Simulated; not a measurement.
# How the conductance of Ir/LiH/Pd changes with thickness, part 5 of 6

Wanted: T(E), the conductance and its decay constant for Ir/LiH/Pd. The lower electrode is Ir fcc(111), the upper one Pd fcc(111); the barrier is LiH rock salt(111) (H and H faces). In the first transport cell, after relaxation, the nearest pair of electrode and barrier is Ir–H at 1.88 Å, at a slant, at the lower face and Pd–H at 1.81 Å, at a slant, at the upper one. All share a net of side 2.737 Å, which strains the lower electrode by +0.0 %, the upper one by -1.8 % and the barrier by -3.5 %, against typed lattice constants near PBE's. The first steps treat the bulk electrodes alone.

PBE DFT, plane waves, PAW files (the session's first sound run).

So far, transmission at the Fermi level (a spin, zone mean): step 5 (transmission over a wide range of energy) 0.00610; step 6 (conductance on a fine mesh, atomic planes in the barrier 5, gap between the …) 0.0378; step 7 (conductance on a fine mesh, atomic planes in the barrier 7, gap between the …) 0.0109; step 8 (conductance on a fine mesh, 25 atoms) 0.00337. Also channels of the lower lead: step 5 1.52.

### Step 9. Conductance, atomic planes in the barrier 11, gap between the electrodes 13.92 Å

Level of this step: PBE DFT, plane waves, PAW files; ballistic transmission by layer matching between semi-infinite leads.

System of this step: Ir/LiH/Pd. The cell holds 27 atoms: 8 Ir, 6 H, 5 Li and 8 Pd. Its edges and angles: a = 2.737 Å, b = 2.737 Å, c = 59.921 Å, α = 90.0°, β = 90.0°, γ = 120.0°. Regions: left electrode, 8 atoms (8 Ir); barrier, 11 atoms (6 H and 5 Li); right electrode, 8 atoms (8 Pd). Vacuum lies along c.

Barrier layers are added or taken out in the middle, and the relaxed faces stay.

input.yaml reads:

```yaml
crystal:
  lattice:
    - [2.737, 0.0, 0.0]
    - [-1.3685, 2.3703115302, 0.0]
    - [0.0, 0.0, 59.9206993738]
  atoms:
    - { symbol: Ir, position: [0.66666667, 0.33333333, 0.1168210664] }
    - { symbol: Ir, position: [0.0, 0.0, 0.1541394817] }
    - { symbol: Ir, position: [0.33333333, 0.66666667, 0.1914578971] }
    - { symbol: Ir, position: [0.66666667, 0.33333333, 0.2287763124] }
    - { symbol: Ir, position: [0.0, 0.0, 0.2660947278] }
    - { symbol: Ir, position: [0.33333333, 0.66666667, 0.3034131431] }
    - { symbol: Ir, position: [0.66666667, 0.33333333, 0.3407315585] }
    - { symbol: Ir, position: [0.0, 0.0, 0.3789057045] }
    - { symbol: H, position: [0.33333333, 0.66666667, 0.3960073356] }
    - { symbol: Li, position: [0.66666667, 0.33333333, 0.4181443726] }
    - { symbol: H, position: [0.0, 0.0, 0.438125371] }
    - { symbol: Li, position: [0.33333333, 0.66666667, 0.4573602516] }
    - { symbol: H, position: [0.66666667, 0.33333333, 0.4768803754] }
    - { symbol: Li, position: [0.0, 0.0, 0.4959280654] }
    - { symbol: H, position: [0.33333333, 0.66666667, 0.5154481893] }
    - { symbol: Li, position: [0.66666667, 0.33333333, 0.5344958793] }
    - { symbol: H, position: [0.0, 0.0, 0.5542447576] }
    - { symbol: Li, position: [0.33333333, 0.66666667, 0.5735991618] }
    - { symbol: H, position: [0.66666667, 0.33333333, 0.5964868502] }
    - { symbol: Pd, position: [0.0, 0.0, 0.6112655496] }
    - { symbol: Pd, position: [0.33333333, 0.66666667, 0.6511159178] }
    - { symbol: Pd, position: [0.66666667, 0.33333333, 0.6897930871] }
    - { symbol: Pd, position: [0.0, 0.0, 0.7284702564] }
    - { symbol: Pd, position: [0.33333333, 0.66666667, 0.7671474257] }
    - { symbol: Pd, position: [0.66666667, 0.33333333, 0.805824595] }
    - { symbol: Pd, position: [0.0, 0.0, 0.8445017643] }
    - { symbol: Pd, position: [0.33333333, 0.66666667, 0.8831789336] }
kpoints:
  mp_grid: { grid: [12, 12, 1] }
scf:
  occupations: { method: fermi_dirac, width: 0.1 }
  max_iter: 150
hamiltonian:
  xc: pbe
output:
  transmission:
    kmesh: [30, 30]
    e_range: [-0.26, 0.27]
    de: 0.0375
    leads: [[3, 4], [23, 24]]
```

On the command line:

```
$ dft run input.yaml --threads 4 --pin off --max-ram 10240MiB --backend cpu --events-out ev --progress --plain --runs-dir out
```

Numbers of over 12 decimals in the logs are rounded to 6 here.

Log:

```text
[...]
Crystal: 27 atoms, lattice volume = 388.738 Å³
Basis set: ecut = 420 eV, 7635 PW (Γ)
Bands: 181, of which v1, the nominal top of the filled ones, is band 151 counted from 1 (150 counted from 0)
Symmetry: 6 space group operations
[...]
k-points: 19 of 144 (time reversal used)
[...]
channels       : 1.588889e0 a spin
[...]
slowest decay  : 0.0632 /Å at (0.3333, 0.3333)
[...]
filled         : 18.7 meV over the level at which it is neutral
    channels       : 1.117778e0 a spin
[...]
slowest decay  : 0.0594 /Å at (0.2333, 0.1333)
  junction   : crystal 0 to crystal 1, 14.13 to 44.11 Å
    transmission   : 1.096948e-3 a spin
[...]
resistance     : 6.5150e-1 Ω µm² beyond half of each lead's own
[key lines of the parts left out:]
SCF converged after 12 iterations
Free energy (F): -152386.619976 eV
Fermi energy:    13.092072 eV
```

Elapsed: 2.7 min, on 4 threads of Arm Neoverse V1, shared host; peak memory 2.1 GiB.

One spin. Transmission, zone mean against energy, zero at the Fermi level:

```csv
energy (eV),"transmission, zone mean"
-0.260,0.00183
-0.223,0.00157
-0.185,0.00149
-0.147,0.00164
-0.110,0.00180
-0.072,0.00133
-0.035,0.00160
0.003,0.00110
0.040,0.00123
0.077,0.00170
0.115,0.00130
0.152,0.00124
0.190,0.00111
0.228,0.00173
0.265,4.2e-4
```

G = 1.5e12 S/m² (1/G = 0.652 Ω µm²), 0.32 times the step before of this kind. The largest error estimate is 54 %, from the leads' potential steps. In the worse lead the potential repeats within 10 meV, which the program lets pass, though it still puts 54 % of error on the junction's conductance through them.

### Step 10. Conductance on a fine mesh, atomic planes in the barrier 13, gap between the electrodes 16.23 Å

System of this step: Ir/LiH/Pd. The cell holds 29 atoms: 8 Ir, 7 H, 6 Li and 8 Pd. Cell: a = 2.737 Å, b = 2.737 Å, c = 62.232 Å, α = 90.0°, β = 90.0°, γ = 120.0°. Regions: left electrode, 8 atoms (8 Ir); barrier, 13 atoms (7 H and 6 Li); right electrode, 8 atoms (8 Pd). Vacuum lies along c.

Barrier layers are added or taken out in the middle, and the relaxed faces stay.

input.yaml reads:

```yaml
crystal:
  lattice:
    - [2.737, 0.0, 0.0]
    - [-1.3685, 2.3703115302, 0.0]
    - [0.0, 0.0, 62.2317097555]
  atoms:
    - { symbol: Ir, position: [0.66666667, 0.33333333, 0.1124828488] }
    - { symbol: Ir, position: [0.0, 0.0, 0.1484154233] }
    - { symbol: Ir, position: [0.33333333, 0.66666667, 0.1843479978] }
    - { symbol: Ir, position: [0.66666667, 0.33333333, 0.2202805723] }
    - { symbol: Ir, position: [0.0, 0.0, 0.2562131468] }
    - { symbol: Ir, position: [0.33333333, 0.66666667, 0.2921457213] }
    - { symbol: Ir, position: [0.66666667, 0.33333333, 0.3280782958] }
    - { symbol: Ir, position: [0.0, 0.0, 0.3648348229] }
    - { symbol: H, position: [0.33333333, 0.66666667, 0.3813013752] }
    - { symbol: Li, position: [0.66666667, 0.33333333, 0.4026163405] }
    - { symbol: H, position: [0.0, 0.0, 0.4218553331] }
    - { symbol: Li, position: [0.33333333, 0.66666667, 0.4403759152] }
    - { symbol: H, position: [0.66666667, 0.33333333, 0.459171148] }
    - { symbol: Li, position: [0.0, 0.0, 0.4775114911] }
    - { symbol: H, position: [0.33333333, 0.66666667, 0.496306724] }
    - { symbol: Li, position: [0.66666667, 0.33333333, 0.514647067] }
    - { symbol: H, position: [0.0, 0.0, 0.5334422999] }
    - { symbol: Li, position: [0.33333333, 0.66666667, 0.5517826429] }
    - { symbol: H, position: [0.66666667, 0.33333333, 0.5707981353] }
    - { symbol: Li, position: [0.0, 0.0, 0.5894338025] }
    - { symbol: H, position: [0.33333333, 0.66666667, 0.6114715434] }
    - { symbol: Pd, position: [0.66666667, 0.33333333, 0.6257014273] }
    - { symbol: Pd, position: [0.0, 0.0, 0.6640719291] }
    - { symbol: Pd, position: [0.33333333, 0.66666667, 0.7013127994] }
    - { symbol: Pd, position: [0.66666667, 0.33333333, 0.7385536698] }
    - { symbol: Pd, position: [0.0, 0.0, 0.7757945401] }
    - { symbol: Pd, position: [0.33333333, 0.66666667, 0.8130354105] }
    - { symbol: Pd, position: [0.66666667, 0.33333333, 0.8502762808] }
    - { symbol: Pd, position: [0.0, 0.0, 0.8875171512] }
kpoints:
  mp_grid: { grid: [12, 12, 1] }
scf:
  occupations: { method: fermi_dirac, width: 0.1 }
  max_iter: 150
hamiltonian:
  xc: pbe
output:
  transmission:
    kmesh: [30, 30]
    e_range: [-0.26, 0.27]
    de: 0.0375
    leads: [[3, 4], [25, 26]]
```

Log:

```text
[...]
Crystal: 29 atoms, lattice volume = 403.731 Å³
Basis set: ecut = 420 eV, 7929 PW (Γ)
Bands: 183, of which v1, the nominal top of the filled ones, is band 153 counted from 1 (152 counted from 0)
Symmetry: 6 space group operations
[...]
k-points: 19 of 144 (time reversal used)
[...]
channels       : 1.588889e0 a spin
[...]
slowest decay  : 0.0633 /Å at (0.3333, 0.3333)
[...]
filled         : 18.8 meV over the level at which it is neutral
    channels       : 1.117778e0 a spin
[...]
slowest decay  : 0.0594 /Å at (0.2333, 0.1333)
  junction   : crystal 0 to crystal 1, 14.13 to 46.42 Å
    transmission   : 3.700763e-4 a spin
[...]
resistance     : 1.9245e0 Ω µm² beyond half of each lead's own
[key lines of the parts left out:]
SCF converged after 12 iterations
Free energy (F): -152607.998339 eV
Fermi energy:    12.730045 eV
```

It took 2.8 min on 4 threads; peak memory 2.2 GiB; 10 min of CPU time.

One spin. The transmission, zone mean by energy, zero at the Fermi level:

```csv
energy (eV),"transmission, zone mean"
-0.260,5.4e-4
-0.223,4.8e-4
-0.185,4.6e-4
-0.147,5.1e-4
-0.110,5.6e-4
-0.072,4.4e-4
-0.035,5.5e-4
0.003,3.7e-4
0.040,4.2e-4
0.077,5.1e-4
0.115,4.3e-4
0.152,4.5e-4
0.190,4.0e-4
0.228,6.6e-4
0.265,1.3e-4
```

G = 5.2e11 S/m² (1/G = 1.93 Ω µm²), 0.34 times the step before of this kind. The largest error estimate is 58 %, from the leads' potential steps. In the worse lead the potential repeats within 10 meV, which the program lets pass, though it still puts 58 % of error on the junction's conductance through them.

### Step 11. The series together

Times are for 4 threads of Arm Neoverse V1, shared host. The runs compared:

```csv
no.,gap between the electrodes (Å),junction conductance (S/m²),resistance-area product beyond the leads (Ω um²),time,memory (GiB)
1,6.99,5.17e13,0.01871,3 min,1.9
2,9.3,1.51e13,0.06545,3.2 min,1.9
3,11.61,4.81e12,0.2074,3.3 min,2.0
4,13.92,1.53e12,0.6515,2.7 min,2.1
5,16.23,5.19e11,1.925,2.8 min,2.2
```

The runs together. Transmission, zone mean against energy, zero at the Fermi level:

```csv
energy (eV),6.99,9.3,11.61,13.92,16.23
-0.260,0.0823,0.0231,0.00641,0.00183,5.4e-4
-0.223,0.0655,0.0185,0.00531,0.00157,4.8e-4
-0.185,0.0601,0.0170,0.00497,0.00149,4.6e-4
-0.147,0.0653,0.0188,0.00547,0.00164,5.1e-4
-0.110,0.0702,0.0207,0.00601,0.00180,5.6e-4
-0.072,0.0460,0.0135,0.00416,0.00133,4.4e-4
-0.035,0.0442,0.0144,0.00477,0.00160,5.5e-4
0.003,0.0378,0.0109,0.00337,0.00110,3.7e-4
0.040,0.0416,0.0122,0.00378,0.00123,4.2e-4
0.077,0.0581,0.0204,0.00597,0.00170,5.1e-4
0.115,0.0513,0.0166,0.00433,0.00130,4.3e-4
0.152,0.0400,0.0116,0.00365,0.00124,4.5e-4
0.190,0.0365,0.0105,0.00327,0.00111,4.0e-4
0.228,0.0385,0.0127,0.00461,0.00173,6.6e-4
0.265,0.0254,0.00596,0.00147,4.2e-4,1.3e-4
```

### Step 12. Decay with thickness

This step: Fit of the logarithm of the conductance against the barrier's thickness, from PBE DFT, plane waves, PAW files.

No new run: the logarithm is fitted against the thickness.

This step gave:

* decay constant of the conductance: 0.5 Å⁻¹
* r.m.s. misfit of ln G: 0.04

From the end points alone, β = ln(5.17e+13 / 5.19e+11) / 9.24 Å = 4.60 / 9.24 Å = 0.50 Å⁻¹. One end point carries an error estimate of 62 %; a factor of 1.6 on it would move β by 0.05 Å⁻¹.

### Step 13. A check of the settings, 25 atoms

This step: PBE DFT, plane waves, PAW files; ballistic transmission by layer matching between semi-infinite leads; changed: output.transmission.kpoints = null, output.transmission.kmesh = [8, 8, 1].

System of this step: Ir/LiH/Pd. The cell holds 25 atoms: 8 Ir, 5 H, 4 Li and 8 Pd. Its edges and angles: a = 2.737 Å, b = 2.737 Å, c = 57.610 Å, α = 90.0°, β = 90.0°, γ = 120.0°. Regions: left electrode, 8 atoms (8 Ir); barrier, 9 atoms (5 H and 4 Li); right electrode, 8 atoms (8 Pd). Vacuum lies along c.

The setting was drawn as a possible misstep, on purpose. Where the input is shown as a difference, that is against the step before, not the twin.

input.yaml reads:

```yaml
crystal:
  lattice:
    - [2.737, 0.0, 0.0]
    - [-1.3685, 2.3703115302, 0.0]
    - [0.0, 0.0, 57.609688992]
  atoms:
    - { symbol: Ir, position: [0.66666667, 0.33333333, 0.1215073388] }
    - { symbol: Ir, position: [0.0, 0.0, 0.1603227809] }
    - { symbol: Ir, position: [0.33333333, 0.66666667, 0.199138223] }
    - { symbol: Ir, position: [0.66666667, 0.33333333, 0.2379536651] }
    - { symbol: Ir, position: [0.0, 0.0, 0.2767691072] }
    - { symbol: Ir, position: [0.33333333, 0.66666667, 0.3155845493] }
    - { symbol: Ir, position: [0.66666667, 0.33333333, 0.3543999914] }
    - { symbol: Ir, position: [0.0, 0.0, 0.3941054917] }
    - { symbol: H, position: [0.33333333, 0.66666667, 0.4118931541] }
    - { symbol: Li, position: [0.66666667, 0.33333333, 0.4349182175] }
    - { symbol: H, position: [0.0, 0.0, 0.4557007529] }
    - { symbol: Li, position: [0.33333333, 0.66666667, 0.4757072398] }
    - { symbol: H, position: [0.66666667, 0.33333333, 0.4960104127] }
    - { symbol: Li, position: [0.0, 0.0, 0.5158222001] }
    - { symbol: H, position: [0.33333333, 0.66666667, 0.5363633038] }
    - { symbol: Li, position: [0.66666667, 0.33333333, 0.5564941092] }
    - { symbol: H, position: [0.0, 0.0, 0.5802999363] }
    - { symbol: Pd, position: [0.33333333, 0.66666667, 0.5956714826] }
    - { symbol: Pd, position: [0.66666667, 0.33333333, 0.6371204467] }
    - { symbol: Pd, position: [0.0, 0.0, 0.6773491491] }
    - { symbol: Pd, position: [0.33333333, 0.66666667, 0.7175778515] }
    - { symbol: Pd, position: [0.66666667, 0.33333333, 0.7578065539] }
    - { symbol: Pd, position: [0.0, 0.0, 0.7980352564] }
    - { symbol: Pd, position: [0.33333333, 0.66666667, 0.8382639588] }
    - { symbol: Pd, position: [0.66666667, 0.33333333, 0.8784926612] }
kpoints:
  mp_grid: { grid: [12, 12, 1] }
scf:
  occupations: { method: fermi_dirac, width: 0.1 }
  max_iter: 150
hamiltonian:
  xc: pbe
output:
  transmission:
    kmesh: [8, 8, 1]
    e_range: [-2, 3]
    de: 0.1
    leads: [[3, 4], [21, 22]]
  dos: { projected: true, e_range: [-6, 5], de: 0.05 }
  write_potential: true
  write_density: true
  volumetric_format: npy
```

Log:

```text
Error: YAML parse error: error: line 41 column 5: invalid length 3, expected a tuple of size 2
  --> <input>:41:5
   |
39 | output:
40 |   transmission:
41 |     kmesh: [8, 8, 1]
   |     ^ invalid length 3, expected a tuple of size 2
42 |     e_range: [-2, 3]
43 |     de: 0.1
   |
```

Wall time 0.02 s (4 threads); peak memory 0.022 GiB.

The program refused the input before any cycle.

The program's message: “Error: YAML parse error: error: line 41 column 5: invalid length 3, expected a tuple of size 2”

The change that led to it: output.transmission.kmesh = [8, 8, 1].

(Part 5 of 6 ends here.)

[Logs are printed without paths, hosts, clocks, repeated set-up lines and the standing remarks that a program may print on its own settings, such as how far it seeks lower states.]

[Hosts, paths, dates, database ids (printed as entryN), source tags and the programs' standing remarks are cut or masked in the printed files.]
